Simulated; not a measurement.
The calculation used DFT PBE, scalar-relativistic, plane waves, PAW. All cells share a 420 eV cutoff and Γ-centred k meshes spaced about 0.3 Å⁻¹ or finer (0.25 for metals, 2π included). No spin polarisation.

These are static total energies at zero pressure.

Compare these two cells of Si2BiTe5, each relaxed at this level.

A.

```
CELL_PARAMETERS angstrom
-4.63037 4.63037 3.17859
4.63037 -4.63037 3.17859
4.63037 4.63037 -3.17859
ATOMIC_POSITIONS crystal
Si 0.75000 0.25000 0.50000
Si 0.25000 0.75000 0.50000
Bi 0.50000 0.50000 0.00000
Te 0.36380 0.82244 0.18624
Te 0.63620 0.17756 0.81376
Te 0.82244 0.63620 0.45864
Te 0.17756 0.36380 0.54136
Te 0.00000 0.00000 0.00000
```

B.

```
CELL_PARAMETERS angstrom
3.99806 0.00000 0.00000
-1.99903 3.46242 0.00000
0.00000 0.00000 17.19952
ATOMIC_POSITIONS crystal
Si 0.00000 0.00000 0.71544
Si 0.33333 0.66667 0.09646
Bi 0.00000 0.00000 0.33627
Te 0.66667 0.33333 0.62374
Te 0.33333 0.66667 0.80534
Te 0.00000 0.00000 0.01028
Te 0.66667 0.33333 0.19587
Te 0.33333 0.66667 0.44961
```

Problem. Which would you expect to be lower, and how large is the difference?

Solution. B is lower, by 94 meV/atom. A has space group I4/m (No. 87), 34.1 Å³/atom and no gap on its mesh; B has space group P3m1 (No. 156), 29.8 Å³/atom and no gap. Counting Te atoms around Bi and Si (those within 1.25 times the shortest such distance or 1.15 times the sum of covalent radii; a plus sign parts nearer from farther groups), A has Si 4, Bi 6 and B has Si 6, Bi 3+3. Both come from trial cells of a structure search.

Weakly bound directions are ill-defined at this level, which has no dispersion term (P3m1), and this can change margins and order among such cells. These runs have no spin–orbit coupling, which can matter for Bi and Te. In I4/m, P3m1 an odd number of electrons in the primitive cell allows no gap without spin; a larger cell or a magnetic state could open one. With atoms moved at random, B came back. A had no clear such test and can be a saddle point.

Wall times, where recorded: PBE cell relaxation (2 runs, 8 atoms), 4.6 to 10 min each on one thread; PBE phonon run, 26 min on 3 threads. They ran on Intel Xeon at 2.5 GHz (Skylake/Cascade Lake). Launch command of the longest: `dft run input.yaml --threads 3 --pin off --max-ram 7680MiB --backend cpu --events-out ev --progress --plain --runs-dir out`. This isn't a like-for-like benchmark. The hosts were shared, and the program was a development build.
